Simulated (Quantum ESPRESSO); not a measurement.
# 2H-MoTe2, 1 layer, rectangular cell, stepped through strain along the second axis, part 5 of 7

Aim: how the results for 2H-MoTe2, 1 layer, rectangular cell change with strain along the second axis.

Quantum ESPRESSO 7.5; plane-wave DFT, PBE, GBRV ultrasoft pseudopotentials.

So far. Step 3 (Relaxation with pw.x, -4 %): The relaxation lowers the energy by 5 meV an atom. Step 6 (Band structure, -4 %): Along this path the valence top lies between Γ and X and the conduction bottom between S and Y.

## 7. Relaxing the ions, -3 %

The input, m1.relax.in:

```
&control
  prefix = 'm1.relax'
  outdir = './out'
  pseudo_dir = './pseudo'
  nstep = 40
  forc_conv_thr = 0.0003
  calculation = 'relax'
  tstress = .true.
/
&system
  ibrav = 0
  nat = 6
  ntyp = 2
  ecutwfc = 50
  ecutrho = 250
  occupations = 'smearing'
  smearing = 'fd'
  degauss = 0.002
/
&electrons
  conv_thr = 1e-09
  mixing_beta = 0.4
  electron_maxstep = 120
  mixing_mode = 'plain'
/
&ions
/
ATOMIC_SPECIES
  Te  127.6000  te_pbe_v1.uspp.F.UPF
  Mo  95.9500  mo_pbe_v1.uspp.F.UPF
CELL_PARAMETERS angstrom
  3.56643587700000 0.00000000000000 0.00000000000000
  0.00000000000000 5.99211674762000 0.00000000000000
  0.00000000000000 0.00000000000000 18.77410263100000
ATOMIC_POSITIONS crystal
  Te  0.999999999900 0.333331799500 0.403502200200
  Te  0.500000000000 0.833331937800 0.403502216500
  Mo  0.000000000000 0.000002960500 0.500000000000
  Mo  0.500000000000 0.500002898100 0.500000000000
  Te  0.999999999900 0.333331799500 0.596497799800
  Te  0.500000000000 0.833331937800 0.596497783500
K_POINTS automatic
  8 6 1 0 0 0
```

Started as:

```
OMP_NUM_THREADS=1 mpirun -n 4 pw.x -nk 2 -in m1.relax.in > m1.relax.out
```

What it wrote:

```text
[banner, memory and clock lines left out]
Program PWSCF v.7.5 starts
[...]
Message from routine setup:
[...]
number of electrons       =        52.00
     number of Kohn-Sham states=           31
     kinetic-energy cutoff     =      50.0000  Ry
     charge density cutoff     =     250.0000  Ry
[...]
number of k points=    20  Fermi-Dirac smearing, width (Ry)=  0.0020
[...]
Dense  grid:   180691 G-vectors     FFT dimensions: (  36,  60, 180)
[...]
negative rho (up, down):  4.357E-03 0.000E+00
     Starting wfcs are   42 randomized atomic wfcs
[...]
negative rho (up, down):  4.533E-03 0.000E+00
[...]
estimated scf accuracy    <       1.21801183 Ry
[...]
negative rho (up, down):  4.078E-03 0.000E+00
[...]
estimated scf accuracy    <       5.11881069 Ry
[...]
negative rho (up, down):  4.112E-03 0.000E+00
[...]
estimated scf accuracy    <       0.07383439 Ry
[...]
negative rho (up, down):  4.335E-03 0.000E+00
[...]
estimated scf accuracy    <       0.02382128 Ry
[...]
negative rho (up, down):  4.389E-03 0.000E+00
[...]
estimated scf accuracy    <       0.05082509 Ry
[...]
negative rho (up, down):  4.387E-03 0.000E+00
[...]
estimated scf accuracy    <       0.00450423 Ry
[...]
negative rho (up, down):  4.329E-03 0.000E+00
[...]
estimated scf accuracy    <       0.00194942 Ry
[...]
negative rho (up, down):  4.315E-03 0.000E+00
[...]
estimated scf accuracy    <       0.00851033 Ry
[...]
negative rho (up, down):  4.352E-03 0.000E+00
[...]
estimated scf accuracy    <       0.00337930 Ry
[...]
negative rho (up, down):  4.359E-03 0.000E+00
[...]
estimated scf accuracy    <       0.00075810 Ry
[...]
negative rho (up, down):  4.374E-03 0.000E+00
[...]
estimated scf accuracy    <       0.00040779 Ry
[...]
negative rho (up, down):  4.383E-03 0.000E+00
[...]
estimated scf accuracy    <       0.00011630 Ry
[...]
negative rho (up, down):  4.382E-03 0.000E+00
[...]
estimated scf accuracy    <       0.00002771 Ry
[...]
negative rho (up, down):  4.381E-03 0.000E+00
[...]
estimated scf accuracy    <       0.00003339 Ry
[...]
negative rho (up, down):  4.377E-03 0.000E+00
[...]
estimated scf accuracy    <       0.00003933 Ry
[...]
negative rho (up, down):  4.375E-03 0.000E+00
[...]
estimated scf accuracy    <       0.00002422 Ry
[...]
negative rho (up, down):  4.375E-03 0.000E+00
[...]
estimated scf accuracy    <       0.00000584 Ry
[...]
negative rho (up, down):  4.374E-03 0.000E+00
[...]
estimated scf accuracy    <       0.00000362 Ry
[...]
negative rho (up, down):  4.374E-03 0.000E+00
[...]
estimated scf accuracy    <       0.00000090 Ry
[...]
negative rho (up, down):  4.374E-03 0.000E+00
[...]
estimated scf accuracy    <       0.00000005 Ry
[...]
negative rho (up, down):  4.374E-03 0.000E+00
[...]
estimated scf accuracy    <       0.00000001 Ry
[...]
negative rho (up, down):  4.374E-03 0.000E+00
[...]
estimated scf accuracy    <       0.00000001 Ry
[...]
negative rho (up, down):  4.374E-03 0.000E+00
[...]
estimated scf accuracy    <          3.1E-09 Ry
[...]
negative rho (up, down):  4.374E-03 0.000E+00
[...]
the Fermi energy is     1.2965 ev
!    total energy              =    -384.77352439 Ry
     estimated scf accuracy    <          2.6E-10 Ry
     smearing contrib. (-TS)   =      -0.00000000 Ry
     internal energy E=F+TS    =    -384.77352439 Ry
[...]
one-electron contribution =   -1575.40640945 Ry
     hartree contribution      =     791.12590168 Ry
     xc contribution           =     -96.68035552 Ry
     ewald contribution        =     496.18733891 Ry
     convergence has been achieved in  24 iterations
     negative rho (up, down):  4.374E-03 0.000E+00
[...]
Total force =     0.027648     Total SCF correction =     0.000035
[...]
negative rho (up, down):  4.374E-03 0.000E+00
[...]
negative rho (up, down):  4.367E-03 0.000E+00
[...]
negative rho (up, down):  4.367E-03 0.000E+00
[...]
estimated scf accuracy    <       0.00004335 Ry
[...]
negative rho (up, down):  4.369E-03 0.000E+00
[...]
estimated scf accuracy    <       0.00013193 Ry
[...]
negative rho (up, down):  4.369E-03 0.000E+00
[...]
estimated scf accuracy    <       0.00000388 Ry
[...]
negative rho (up, down):  4.370E-03 0.000E+00
[...]
estimated scf accuracy    <       0.00000079 Ry
[...]
negative rho (up, down):  4.369E-03 0.000E+00
[...]
estimated scf accuracy    <       0.00000075 Ry
[...]
negative rho (up, down):  4.369E-03 0.000E+00
[...]
estimated scf accuracy    <       0.00000009 Ry
[...]
negative rho (up, down):  4.369E-03 0.000E+00
[...]
estimated scf accuracy    <       0.00000013 Ry
[...]
negative rho (up, down):  4.369E-03 0.000E+00
[...]
estimated scf accuracy    <       0.00000002 Ry
[...]
negative rho (up, down):  4.369E-03 0.000E+00
[...]
the Fermi energy is     1.2754 ev
!    total energy              =    -384.77414998 Ry
     estimated scf accuracy    <          9.8E-10 Ry
     smearing contrib. (-TS)   =      -0.00000000 Ry
     internal energy E=F+TS    =    -384.77414998 Ry
[...]
one-electron contribution =   -1572.95059115 Ry
     hartree contribution      =     789.90642454 Ry
     xc contribution           =     -96.66376976 Ry
     ewald contribution        =     494.93378639 Ry
     convergence has been achieved in   9 iterations
     negative rho (up, down):  4.369E-03 0.000E+00
[...]
Total force =     0.017811     Total SCF correction =     0.000062
[...]
negative rho (up, down):  4.369E-03 0.000E+00
[...]
negative rho (up, down):  4.361E-03 0.000E+00
[...]
negative rho (up, down):  4.361E-03 0.000E+00
[...]
estimated scf accuracy    <       0.00005523 Ry
[...]
negative rho (up, down):  4.363E-03 0.000E+00
[...]
estimated scf accuracy    <       0.00018723 Ry
[...]
negative rho (up, down):  4.363E-03 0.000E+00
[...]
estimated scf accuracy    <       0.00000416 Ry
[...]
negative rho (up, down):  4.364E-03 0.000E+00
[...]
estimated scf accuracy    <       0.00000090 Ry
[...]
negative rho (up, down):  4.364E-03 0.000E+00
[...]
estimated scf accuracy    <       0.00000042 Ry
[...]
negative rho (up, down):  4.363E-03 0.000E+00
[...]
estimated scf accuracy    <       0.00000011 Ry
[...]
negative rho (up, down):  4.363E-03 0.000E+00
[...]
estimated scf accuracy    <       0.00000017 Ry
[...]
negative rho (up, down):  4.363E-03 0.000E+00
[...]
estimated scf accuracy    <       0.00000002 Ry
[...]
negative rho (up, down):  4.363E-03 0.000E+00
[...]
estimated scf accuracy    <          1.3E-09 Ry
[...]
negative rho (up, down):  4.363E-03 0.000E+00
[...]
estimated scf accuracy    <          1.9E-09 Ry
[...]
negative rho (up, down):  4.363E-03 0.000E+00
[...]
estimated scf accuracy    <          1.1E-10 Ry
[...]
negative rho (up, down):  4.363E-03 0.000E+00
[...]
the Fermi energy is     1.3205 ev
!    total energy              =    -384.77452678 Ry
     estimated scf accuracy    <          5.1E-11 Ry
     smearing contrib. (-TS)   =      -0.00000000 Ry
     internal energy E=F+TS    =    -384.77452678 Ry
[...]
one-electron contribution =   -1570.16079018 Ry
     hartree contribution      =     788.51966704 Ry
     xc contribution           =     -96.64517004 Ry
     ewald contribution        =     493.51176639 Ry
     convergence has been achieved in  12 iterations
     negative rho (up, down):  4.363E-03 0.000E+00
[...]
Total force =     0.008511     Total SCF correction =     0.000017
[...]
negative rho (up, down):  4.363E-03 0.000E+00
[...]
negative rho (up, down):  4.354E-03 0.000E+00
[...]
negative rho (up, down):  4.355E-03 0.000E+00
[...]
estimated scf accuracy    <       0.00004580 Ry
[...]
negative rho (up, down):  4.356E-03 0.000E+00
[...]
estimated scf accuracy    <       0.00016904 Ry
[...]
negative rho (up, down):  4.357E-03 0.000E+00
[...]
estimated scf accuracy    <       0.00000311 Ry
[...]
negative rho (up, down):  4.357E-03 0.000E+00
[...]
estimated scf accuracy    <       0.00000070 Ry
[...]
negative rho (up, down):  4.357E-03 0.000E+00
[...]
estimated scf accuracy    <       0.00000047 Ry
[...]
negative rho (up, down):  4.356E-03 0.000E+00
[...]
estimated scf accuracy    <       0.00000008 Ry
[...]
negative rho (up, down):  4.356E-03 0.000E+00
[...]
estimated scf accuracy    <       0.00000013 Ry
[...]
negative rho (up, down):  4.356E-03 0.000E+00
[...]
estimated scf accuracy    <       0.00000001 Ry
[...]
negative rho (up, down):  4.356E-03 0.000E+00
[...]
estimated scf accuracy    <          2.0E-09 Ry
[...]
negative rho (up, down):  4.356E-03 0.000E+00
[...]
estimated scf accuracy    <          1.4E-09 Ry
[...]
negative rho (up, down):  4.356E-03 0.000E+00
[...]
the Fermi energy is     1.3093 ev
!    total energy              =    -384.77464433 Ry
     estimated scf accuracy    <          2.9E-11 Ry
     smearing contrib. (-TS)   =      -0.00000000 Ry
     internal energy E=F+TS    =    -384.77464433 Ry
[...]
one-electron contribution =   -1567.48282412 Ry
     hartree contribution      =     787.18907386 Ry
     xc contribution           =     -96.62760269 Ry
     ewald contribution        =     492.14670862 Ry
     convergence has been achieved in  11 iterations
     negative rho (up, down):  4.356E-03 0.000E+00
[...]
Total force =     0.002523     Total SCF correction =     0.000009
[...]
negative rho (up, down):  4.356E-03 0.000E+00
[...]
negative rho (up, down):  4.355E-03 0.000E+00
[...]
negative rho (up, down):  4.355E-03 0.000E+00
[...]
estimated scf accuracy    <       0.00000078 Ry
[...]
negative rho (up, down):  4.355E-03 0.000E+00
[...]
estimated scf accuracy    <       0.00000254 Ry
[...]
negative rho (up, down):  4.355E-03 0.000E+00
[...]
estimated scf accuracy    <       0.00000008 Ry
[...]
negative rho (up, down):  4.355E-03 0.000E+00
[...]
estimated scf accuracy    <       0.00000003 Ry
[...]
negative rho (up, down):  4.355E-03 0.000E+00
[...]
estimated scf accuracy    <       0.00000004 Ry
[...]
negative rho (up, down):  4.355E-03 0.000E+00
[...]
estimated scf accuracy    <          1.3E-09 Ry
[...]
negative rho (up, down):  4.355E-03 0.000E+00
[...]
estimated scf accuracy    <          1.2E-09 Ry
[...]
negative rho (up, down):  4.355E-03 0.000E+00
[...]
estimated scf accuracy    <          2.4E-10 Ry
[...]
negative rho (up, down):  4.355E-03 0.000E+00
[...]
estimated scf accuracy    <          1.2E-11 Ry
[...]
negative rho (up, down):  4.355E-03 0.000E+00
[...]
the Fermi energy is     1.3112 ev
!    total energy              =    -384.77465004 Ry
     estimated scf accuracy    <          4.5E-12 Ry
     smearing contrib. (-TS)   =      -0.00000000 Ry
     internal energy E=F+TS    =    -384.77465004 Ry
[...]
one-electron contribution =   -1567.13880591 Ry
     hartree contribution      =     787.01804120 Ry
     xc contribution           =     -96.62539847 Ry
     ewald contribution        =     491.97151313 Ry
     convergence has been achieved in  10 iterations
     negative rho (up, down):  4.355E-03 0.000E+00
[...]
Total force =     0.001594     Total SCF correction =     0.000005
[...]
negative rho (up, down):  4.355E-03 0.000E+00
[...]
negative rho (up, down):  4.355E-03 0.000E+00
[...]
negative rho (up, down):  4.355E-03 0.000E+00
[...]
estimated scf accuracy    <       0.00000062 Ry
[...]
negative rho (up, down):  4.355E-03 0.000E+00
[...]
estimated scf accuracy    <       0.00000154 Ry
[...]
negative rho (up, down):  4.355E-03 0.000E+00
[...]
estimated scf accuracy    <       0.00000009 Ry
[...]
negative rho (up, down):  4.355E-03 0.000E+00
[...]
estimated scf accuracy    <       0.00000002 Ry
[...]
negative rho (up, down):  4.355E-03 0.000E+00
[...]
estimated scf accuracy    <       0.00000006 Ry
[...]
negative rho (up, down):  4.355E-03 0.000E+00
[...]
estimated scf accuracy    <          1.4E-09 Ry
[...]
negative rho (up, down):  4.355E-03 0.000E+00
[...]
estimated scf accuracy    <          2.1E-09 Ry
[...]
negative rho (up, down):  4.355E-03 0.000E+00
[...]
estimated scf accuracy    <          2.4E-10 Ry
[...]
negative rho (up, down):  4.355E-03 0.000E+00
[...]
estimated scf accuracy    <          4.7E-11 Ry
[...]
negative rho (up, down):  4.355E-03 0.000E+00
[...]
estimated scf accuracy    <          2.4E-11 Ry
[...]
negative rho (up, down):  4.355E-03 0.000E+00
[...]
the Fermi energy is     1.3152 ev
!    total energy              =    -384.77465321 Ry
     estimated scf accuracy    <          5.2E-13 Ry
     smearing contrib. (-TS)   =      -0.00000000 Ry
     internal energy E=F+TS    =    -384.77465321 Ry
[...]
one-electron contribution =   -1566.87663535 Ry
     hartree contribution      =     786.88769844 Ry
     xc contribution           =     -96.62375579 Ry
     ewald contribution        =     491.83803948 Ry
     convergence has been achieved in  11 iterations
     negative rho (up, down):  4.355E-03 0.000E+00
[...]
Total force =     0.000205     Total SCF correction =     0.000001
[...]
negative rho (up, down):  4.355E-03 0.000E+00
[...]
```

It took 6 min on 4 MPI ranks of Arm Neoverse V2, shared host; peak memory 1.1 GiB; 24 min of CPU time.

Relaxation path:

| step | energy less that of the first step (eV) | largest force (eV/Å) |
| --- | --- | --- |
| 1 | 0.0000 | 0.3119 |
| 2 | -0.0085 | 0.2108 |
| 3 | -0.0136 | 0.1074 |
| 4 | -0.0152 | 0.0311 |
| 5 | -0.0153 | 0.0222 |
| 6 | -0.0154 | 0.0028 |

The atoms that moved most (Å):

| atom | dx | dy | dz | length |
| --- | --- | --- | --- | --- |
| Te5 | 0.000 | 0.005 | 0.021 | 0.021 |
| Te1 | 0.000 | 0.005 | -0.021 | 0.021 |
| Te2 | 0.000 | 0.005 | -0.021 | 0.021 |
| Te6 | 0.000 | 0.005 | 0.021 | 0.021 |
| Mo4 | 0.000 | -0.011 | 0.000 | 0.011 |
| Mo3 | 0.000 | -0.011 | 0.000 | 0.011 |

The relaxed structure:

```xyz
6
Lattice="3.5664 0.0000 0.0000 0.0000 5.9921 0.0000 0.0000 0.0000 18.7741" Properties=species:S:1:pos:R:3
Te    3.5664    2.0026    7.5548
Te    1.7832    4.9987    7.5548
Mo    0.0000   -0.0105    9.3871
Mo    1.7832    2.9855    9.3871
Te    3.5664    2.0026   11.2193
Te    1.7832    4.9987   11.2193
```

The relaxation lowers the energy by 3 meV an atom.

Read from the output:

- free energy: -5235.1259 eV
- Fermi energy: 1.315 eV

## 8. Self-consistent run, -3 %

The input, m1.scf.in:

```
&control
  prefix = 'm1.scf'
  outdir = './out'
  pseudo_dir = './pseudo'
  calculation = 'scf'
  tprnfor = .true.
/
&system
  ibrav = 0
  nat = 6
  ntyp = 2
  ecutwfc = 40
  ecutrho = 200
  occupations = 'smearing'
  smearing = 'fd'
  degauss = 0.002
  nbnd = 30
/
&electrons
  conv_thr = 1e-09
  mixing_beta = 0.4
  electron_maxstep = 120
  mixing_mode = 'plain'
/
ATOMIC_SPECIES
  Te  127.6000  te_pbe_v1.uspp.F.UPF
  Mo  95.9500  mo_pbe_v1.uspp.F.UPF
CELL_PARAMETERS angstrom
  3.56643587700000 0.00000000000000 0.00000000000000
  0.00000000000000 5.99211674762000 0.00000000000000
  0.00000000000000 0.00000000000000 18.77410263100000
ATOMIC_POSITIONS crystal
  Te  0.999999999900 0.334212367600 0.402404980500
  Te  0.500000000000 0.834212373400 0.402404999200
  Mo  0.000000000000 -0.001758028300 0.500000000000
  Mo  0.500000000000 0.498241879600 0.500000000000
  Te  0.999999999900 0.334212367600 0.597595019500
  Te  0.500000000000 0.834212373400 0.597595000800
K_POINTS automatic
  8 6 1 0 0 0
```

Started as:

```
OMP_NUM_THREADS=1 mpirun -n 4 pw.x -nk 2 -in m1.scf.in > m1.scf.out
```

What it wrote:

```text
[banner, memory and clock lines left out]
Program PWSCF v.7.5 starts
[...]
Message from routine setup:
[...]
number of electrons       =        52.00
     number of Kohn-Sham states=           30
     kinetic-energy cutoff     =      40.0000  Ry
     charge density cutoff     =     200.0000  Ry
[...]
number of k points=    20  Fermi-Dirac smearing, width (Ry)=  0.0020
[...]
Dense  grid:   129355 G-vectors     FFT dimensions: (  32,  54, 160)
[...]
negative rho (up, down):  4.547E-03 0.000E+00
     Starting wfcs are   42 randomized atomic wfcs
[...]
negative rho (up, down):  4.703E-03 0.000E+00
[...]
estimated scf accuracy    <       1.24711936 Ry
[...]
negative rho (up, down):  4.309E-03 0.000E+00
[...]
estimated scf accuracy    <       5.31675873 Ry
[...]
negative rho (up, down):  4.321E-03 0.000E+00
[...]
estimated scf accuracy    <       0.10111800 Ry
[...]
negative rho (up, down):  4.525E-03 0.000E+00
[...]
estimated scf accuracy    <       0.03411269 Ry
[...]
negative rho (up, down):  4.603E-03 0.000E+00
[...]
estimated scf accuracy    <       0.14030925 Ry
[...]
negative rho (up, down):  4.614E-03 0.000E+00
[...]
estimated scf accuracy    <       0.03965039 Ry
[...]
negative rho (up, down):  4.518E-03 0.000E+00
[...]
estimated scf accuracy    <       0.01946204 Ry
[...]
negative rho (up, down):  4.496E-03 0.000E+00
[...]
estimated scf accuracy    <       0.00492202 Ry
[...]
negative rho (up, down):  4.516E-03 0.000E+00
[...]
estimated scf accuracy    <       0.00613181 Ry
[...]
negative rho (up, down):  4.532E-03 0.000E+00
[...]
estimated scf accuracy    <       0.00239941 Ry
[...]
negative rho (up, down):  4.541E-03 0.000E+00
[...]
estimated scf accuracy    <       0.00100079 Ry
[...]
negative rho (up, down):  4.561E-03 0.000E+00
[...]
estimated scf accuracy    <       0.00042433 Ry
[...]
negative rho (up, down):  4.554E-03 0.000E+00
[...]
estimated scf accuracy    <       0.00017336 Ry
[...]
negative rho (up, down):  4.552E-03 0.000E+00
[...]
estimated scf accuracy    <       0.00002051 Ry
[...]
negative rho (up, down):  4.554E-03 0.000E+00
[...]
estimated scf accuracy    <       0.00001096 Ry
[...]
negative rho (up, down):  4.555E-03 0.000E+00
[...]
estimated scf accuracy    <       0.00000119 Ry
[...]
negative rho (up, down):  4.554E-03 0.000E+00
[...]
estimated scf accuracy    <       0.00000108 Ry
[...]
negative rho (up, down):  4.554E-03 0.000E+00
[...]
estimated scf accuracy    <       0.00000061 Ry
[...]
negative rho (up, down):  4.554E-03 0.000E+00
[...]
estimated scf accuracy    <       0.00000030 Ry
[...]
negative rho (up, down):  4.554E-03 0.000E+00
[...]
estimated scf accuracy    <       0.00000008 Ry
[...]
negative rho (up, down):  4.554E-03 0.000E+00
[...]
estimated scf accuracy    <       0.00000002 Ry
[...]
negative rho (up, down):  4.554E-03 0.000E+00
[...]
the Fermi energy is     1.3186 ev
!    total energy              =    -384.77276579 Ry
     estimated scf accuracy    <          7.5E-10 Ry
     smearing contrib. (-TS)   =      -0.00000000 Ry
     internal energy E=F+TS    =    -384.77276579 Ry
[...]
one-electron contribution =   -1566.87745531 Ry
     hartree contribution      =     786.89075425 Ry
     xc contribution           =     -96.62410406 Ry
     ewald contribution        =     491.83803933 Ry
     convergence has been achieved in  22 iterations
     negative rho (up, down):  4.554E-03 0.000E+00
[...]
Total force =     0.000194     Total SCF correction =     0.000069
[...]
```

It took 62 s on 4 MPI ranks; peak memory 0.67 GiB; 4.1 min of CPU time.

This step gave:

| Property | Result |
| --- | --- |
| free energy | -5235.1002 eV |
| Fermi energy | 1.319 eV |
| valence top, on the run's zero | 0.7273 eV |
| conduction bottom, on the run's zero | 1.912 eV |
| gap by band count | 1.185 eV |

[end of part 5 of 7]

[Logs are printed without paths, hosts, clocks, repeated set-up lines and the standing remarks that a program may print on its own settings, such as how far it seeks lower states.]

[Hosts, paths, dates, database ids (printed as entryN), source tags and the programs' standing remarks are cut or masked in the printed files.]

[Maps of the electrostatic potential energy from the unnamed code leave out the sawtooth potential of an applied field or a dipole correction, so their vacuum need not be flat; planar profiles and work functions include it.]
